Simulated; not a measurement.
This run works on a generated trial structure, not on a known crystal.

Input and command of a plane-wave DFT calculation:

```yaml
crystal:
  lattice:
    - [3.392219376, 0.0, 0.0598795156]
    - [0.0, 5.0672075487, 0.0]
    - [-0.2019951709, 0.0, 5.8775330883]
  atoms:
    - { symbol: Li, position: [0.7461627106, 0.011792608, 0.3652389068] }
    - { symbol: Li, position: [0.2538372894, 0.511792608, 0.6347610932] }
    - { symbol: Li, position: [0.2538372894, 0.988207392, 0.6347610932] }
    - { symbol: Li, position: [0.7461627106, 0.488207392, 0.3652389068] }
    - { symbol: Ge, position: [0.764406266, 0.75, 0.9408019349] }
    - { symbol: Ge, position: [0.235593734, 0.25, 0.0591980651] }
    - { symbol: "N", position: [0.7529531788, 0.75, 0.6297655091] }
    - { symbol: "N", position: [0.2470468212, 0.25, 0.3702344909] }
basis:
  ecutwfc: 420
kpoints:
  mp_grid: { grid: [10, 6, 6] }
hamiltonian:
  xc: pbe
scf:
  occupations: { method: gaussian, width: 0.1 }
output:
  forces: true
  stress: true
  eigenvalues: true
relax:
  adjacent_minimum: "off"
  f_tol: 0.001
  max_steps: 60
  cell: { stress_tol: 0.01 }
```

```bash
dft run input.yaml --threads 3 --pin off --max-ram 7680MiB --backend cpu --events-out ev --progress --plain --runs-dir out
```

Processor: AMD EPYC 7R32 (Zen 2), 3 threads, on a host shared with other jobs.

**Question.** How long does it run, and how much memory does it take?

**Answer.** About 72 s, peak memory 0.67 GiB. It solves 33 bands at 128 k points (after reduction by symmetry) with about 1969 plane waves (on the last cell), in 61 SCF iterations over 11 ionic steps.
